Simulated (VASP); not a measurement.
# VASP 6.6.1 run: Be₂C

INCAR

```
NELM = 120
IBRION = -1
EDIFF = 1E-7
GGA = PE
LREAL = .FALSE.
ENCUT = 520
IVDW = 21
LWAVE = .FALSE.
ISIF = 2
SIGMA = 0.02
PREC = Accurate
NBANDS = 11
LCHARG = .FALSE.
ISMEAR = -1
LASPH = .TRUE.
NSW = 0
```

KPOINTS

```
KPOINTS created by Atomic Simulation Environment
0
Gamma
10 10 10
0 0 0
```

POSCAR

```
C  Be
 1.0000000000000000
     0.0464986634000000    2.1529721609000001    2.1529721609000001
     2.1529721609000001    0.0464986634000000    2.1529721609000001
     2.1529721609000001    2.1529721609000001    0.0464986634000000
 C   Be
   1   2
Cartesian
  0.0000000000000000  0.0000000000000000 -0.0000000000000000
  1.0910136547713847  1.0910136547713847  1.0910136547713849
  3.2614293304286148  3.2614293304286148  3.2614293304286144
```

The recommended PBE PAW datasets give the neutral cell 8 valence electrons.

Command

```
mpirun -np 1 vasp_std
```

OSZICAR

```
N       E                     dE             d eps       ncg     rms          rms(c)
DAV:   1     0.296807779383E+01    0.29681E+01   -0.40062E+03  2560   0.668E+02
DAV:   2    -0.179042950427E+02   -0.20872E+02   -0.19747E+02  3382   0.123E+02
DAV:   3    -0.185777729622E+02   -0.67348E+00   -0.67088E+00  3376   0.171E+01
DAV:   4    -0.185808203462E+02   -0.30474E-02   -0.30464E-02  2990   0.129E+00
DAV:   5    -0.185808330761E+02   -0.12730E-04   -0.12730E-04  3268   0.749E-02    0.553E+00
DAV:   6    -0.174766078079E+02    0.11042E+01   -0.30862E+00  2654   0.847E+00    0.224E+00
DAV:   7    -0.174124780962E+02    0.64130E-01   -0.21454E-01  3200   0.313E+00    0.132E+00
DAV:   8    -0.174026864560E+02    0.97916E-02   -0.12629E-02  2785   0.124E+00    0.207E-01
DAV:   9    -0.174024964117E+02    0.19004E-03   -0.32471E-04  3170   0.119E-01    0.111E-01
DAV:  10    -0.174025032719E+02   -0.68602E-05   -0.12756E-04  2966   0.776E-02    0.104E-02
DAV:  11    -0.174025032516E+02    0.20280E-07   -0.13925E-05  3068   0.200E-02    0.359E-03
DAV:  12    -0.174025032970E+02   -0.45310E-07   -0.64202E-07  3047   0.600E-03
   1 F= -.17870223E+02 E0= -.17870223E+02  d E =-.256173E-11
```

From OUTCAR

```
k-points           NKPTS =    116   k-points in BZ     NKDIM =    116   number of bands    NBANDS=     11

   NELECT =       8.0000    total number of electrons

   dimension x,y,z NGX =    24 NGY =   24 NGZ =   24
   dimension x,y,z NGXF=    48 NGYF=   48 NGZF=   48

  energy-cutoff  :      520.00
  volume of cell :       19.31
      direct lattice vectors                 reciprocal lattice vectors
     0.046498663  2.152972161  2.152972161    -0.239899374  0.234827700  0.234827700
     2.152972161  0.046498663  2.152972161     0.234827700 -0.239899374  0.234827700
     2.152972161  2.152972161  0.046498663     0.234827700  0.234827700 -0.239899374

 k-points in reciprocal lattice and weights: KPOINTS created by Atomic Simulation Env
   0.00000000  0.00000000  0.00000000       0.001
   0.10000000  0.00000000  0.00000000       0.006
   0.20000000  0.00000000  0.00000000       0.006
   0.30000000  0.00000000  0.00000000       0.006
   0.40000000 -0.00000000 -0.00000000       0.006
   0.50000000 -0.00000000 -0.00000000       0.003
   0.10000000  0.10000000 -0.00000000       0.006
   0.20000000  0.10000000 -0.00000000       0.012
   ...

 E-fermi :   8.6657

 k-point     1 :       0.0000    0.0000    0.0000
  band No.  band energies     occupation
      1      -7.1885      2.00000
      2       8.1187      2.00000
      3       8.2594      2.00000
      4       8.2594      2.00000
      5      11.8607      0.00000
      6      12.6790      0.00000
      7      12.6790      0.00000
      8      15.6458      0.00000
      9      21.6774      0.00000
     10      21.8355      0.00000
     11      21.8355      0.00000

 k-point     2 :       0.1000    0.0000    0.0000
  band No.  band energies     occupation
      1      -7.0219      2.00000
      2       6.9161      2.00000
      3       7.8011      2.00000
      4       7.9218      2.00000
      5      12.3633      0.00000
      6      13.1488      0.00000
      7      13.4873      0.00000
      8      15.9934      0.00000
      9      20.4947      0.00000
     10      20.7457      0.00000
     11      22.2752      0.00000

 k-point     3 :       0.2000    0.0000    0.0000
  band No.  band energies     occupation
      1      -6.5275      2.00000
      2       4.5267      2.00000
      3       7.1862      2.00000
      4       7.2717      2.00000
      5      13.1987      0.00000
      6      13.8923      0.00000
      7      14.4805      0.00000
      8      16.8070      0.00000
      9      19.4183      0.00000
     10      19.8926      0.00000
     11      23.5038      0.00000

 k-point     4 :       0.3000    0.0000    0.0000
  band No.  band energies     occupation
      1      -5.7324      2.00000
      2       2.1485      2.00000
      3       6.6716      2.00000
      4       6.6996      2.00000
      5      13.4515      0.00000
      6      13.9598      0.00000
      7      15.0889      0.00000
      8      17.5666      0.00000
      9      19.9515      0.00000
     10      20.6730      0.00000
     11      24.8927      0.00000

 k-point     5 :       0.4000   -0.0000   -0.0000
  band No.  band energies     occupation
      1      -4.7501      2.00000
      2       0.1594      2.00000
      3       6.3378      2.00000
      4       6.3596      2.00000
      5      13.1621      0.00000
      6      13.6061      0.00000
      7      15.5134      0.00000
      8      18.0924      0.00000
      9      21.6425      0.00000
     10      22.5539      0.00000
     11      25.8476      0.00000

 ...

  Total       0.90848     0.90848     0.90848    -0.58451    -0.58451    -0.58451
  in kB      75.36724    75.36724    75.36724   -48.49044   -48.49044   -48.49044
  external pressure =       75.37 kB  Pullay stress =        0.00 kB

 POSITION                                       TOTAL-FORCE (eV/Angst)
 -----------------------------------------------------------------------------------
      0.00000      0.00000      0.00000         0.000000     -0.000000     -0.000000
      1.09101      1.09101      1.09101        -0.016144     -0.016144     -0.016144
      3.26143      3.26143      3.26143         0.016144      0.016144      0.016144
 -----------------------------------------------------------------------------------
    total drift:                               -0.000000     -0.000000     -0.000000

  FREE ENERGIE OF THE ION-ELECTRON SYSTEM (eV)
  ---------------------------------------------------
  free  energy   TOTEN  =       -17.8702227977 eV

  energy  without entropy=      -17.8702227977  energy(sigma->0) =      -17.87022280
```

It converged. Results: gap between bands v and c on the k mesh 1.12 eV; least direct gap on the k mesh 3.60 eV; pressure 7.5 GPa; largest force 0.03 eV/Å. Band v is the last that the valence electrons fill when counted band by band, and c is the next.

On sound settings PBE gives a gap of 1.12 eV on its mesh and a pressure of 11.4 GPa for the intended cell.

The run took about 67 s on one core of a shared host (Intel Xeon Platinum 8488C) and held 0.15 GiB at most.
